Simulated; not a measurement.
All numbers below come from DFT PBE, scalar-relativistic, plane waves, PAW. All cells share a 420 eV cutoff and Γ-centred k meshes spaced at most about 0.3 Å⁻¹ (about 0.25 or finer for metals, 2π included). Spin is collinear.

Each guess is relaxed in cell and atoms at zero pressure, on a coarse mesh first where it starts far from rest and then on a converged one. The steps can't lower the symmetry of the start, but it can rise. Energies are static (0 K, no zero-point motion).

Two unrelaxed guesses for VWS3:

A. (collinear spin from parallel moments)

```yaml
crystal:
  lattice:
    - [4.43087, 0.00000, 0.00000]
    - [-2.21544, 3.83725, 0.00000]
    - [0.00000, 0.00000, 5.53666]
  atoms:
    - { symbol: V, position: [0.33333, 0.66667, 0.00000] }
    - { symbol: W, position: [0.00000, 0.00000, 0.50000] }
    - { symbol: S, position: [0.66667, 0.33333, 0.74495] }
    - { symbol: S, position: [0.66667, 0.33333, 0.25505] }
    - { symbol: S, position: [0.33333, 0.66667, 0.50000] }
```

B. (collinear spin from parallel moments)

```yaml
crystal:
  lattice:
    - [4.51783, 0.00000, 0.00000]
    - [0.00000, 4.51783, 0.00000]
    - [0.00000, 0.00000, 4.51783]
  atoms:
    - { symbol: V, position: [0.50000, 0.50000, 0.50000] }
    - { symbol: W, position: [0.00000, 0.00000, 0.00000] }
    - { symbol: S, position: [0.50000, 0.00000, 0.00000] }
    - { symbol: S, position: [0.00000, 0.50000, 0.00000] }
    - { symbol: S, position: [0.00000, 0.00000, 0.50000] }
```

**Question.** Which guess leads to the lower structure, and by how much?

**Answer.** A ends lower, by 117 meV/atom. A: P-6m2 at 18.8 Å³/atom → P-6m2 at 20.3 Å³/atom; B: Pm-3m at 18.4 Å³/atom → Pm-3m (cubic perovskite type) at 20.5 Å³/atom. Counting S atoms around V and W (those within 1.25 times the shortest such distance or 1.15 times the sum of covalent radii, 1.27 where that leaves under three; the shortest distance is added where it exceeds 1.18 times the sum of covalent radii), the end of A has V 6, W 3 and the end of B has V 12 from 3.3 Å, W 6. End of A. Conventional cell: a = 3.784 Å, c = 8.194 Å. V has 6 S at 2.56 Å; around S on a site of symmetry 3m lie 3 V at 2.56 Å and 1 S at 2.68 Å; W has 3 S at 2.18 Å; 1 more site not described. End of B. Conventional cell: a = 4.681 Å. Around V lie 12 S at 3.31 Å; around S lie 2 W at 2.34 Å, 4 V at 3.31 Å and 8 S at 3.31 Å; around W lie 6 S at 2.34 Å.

Ends held by symmetry can be saddle points. Even the lowest of the cells shown lies +0.22 eV/atom against the elements. No dispersion correction is applied, so the spacing and binding between layers, chains or molecules are poorly described (P-6m2), and this can change margins and order among such cells. These runs have no spin–orbit coupling, which can matter for W. No Hubbard U is applied to the 3d shell of V. Another magnetic order may lie lower. Some structure types and database cells were kept out of the candidates from the start, so a known form may be missing.
